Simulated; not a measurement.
SnO2 on the sites of the anatase structure (relaxed group I4_1/amd), relaxed with r2SCAN. The symmetry is I4_1/amd (No. 141, tetragonal); conventional cell a = 3.999 Å, c = 10.203 Å, 13.60 Å³ an atom. Around Sn lie 6 O at 2.05–2.08 Å; around O lie 3 Sn at 2.05–2.08 Å.

```
Sn O
1.0
    -1.99963    1.99963    5.10126
     1.99963   -1.99963    5.10126
     1.99963    1.99963   -5.10126
Sn O
2 4
Direct
  0.00000 0.00000 0.00000
  0.75000 0.25000 0.50000
  0.95366 0.45366 0.50000
  0.20366 0.20366 0.00000
  0.54634 0.04634 0.50000
  0.79634 0.79634 0.00000
```

3 runs of a plane-wave code on this cell differ in the functional (and in the settings that go with it). Levels are in eV from each run's valence top; v1 is the last filled band, c1 the first empty one.

Run A, mean stress -1.3 GPa (compression positive):
```
point     v2     v1    c1    c2
    Γ  -0.47  -0.47  3.39  7.60
    X  -0.04  -0.04  9.59  9.59
    P   0.00   0.00  9.47  9.47
```

Run B, mean stress 0.0 GPa (compression positive):
```
point     v2     v1    c1    c2
    Γ  -0.41  -0.41  2.33  6.37
    X  -0.05  -0.05  8.22  8.22
    P   0.00   0.00  8.14  8.14
```

Run C, mean stress -1.4 GPa (compression positive):
```
point     v2     v1     c1     c2
    Γ  -0.48  -0.48   4.11   8.39
    X  -0.04  -0.04  10.36  10.36
    P   0.00   0.00  10.25  10.25
```

Task: Match the runs to r2SCAN, HSE06, PBE0.

Result: A is HSE06, B is r2SCAN, C is PBE0. In order of the gap: r2SCAN 2.33, HSE06 3.39, PBE0 4.11 eV. The stress vanishes for r2SCAN, which relaxed the cell.

Values at 0 K without nuclear motion; spin polarisation is off, and the phase may be a hypothetical one.

Spin-orbit coupling is left out, which matters wherever the heavy atoms make up the band edges.

The stress of a hybrid is loosely converged in these runs.

Wall times with 6 atoms in the input: PBE band structure, 8.5 s on 2 threads; r2SCAN single point, 12 s on 2 threads; r2SCAN relaxation, 26 s on 2 threads; PBE relaxation, 51 s on 2 threads; PBE0 single point, 70 s on one NVIDIA H100 GPU, with 2 threads; HSE06 single point, 84 s on one NVIDIA H100 GPU, with 2 threads. They ran on 2 threads of AMD EPYC 7R13 (Zen 3), plus one NVIDIA H100 GPU for 2 of the runs. The times give a sense of scale, and aren't a controlled comparison. The hosts were shared, so the times are rough. The program was a development build.
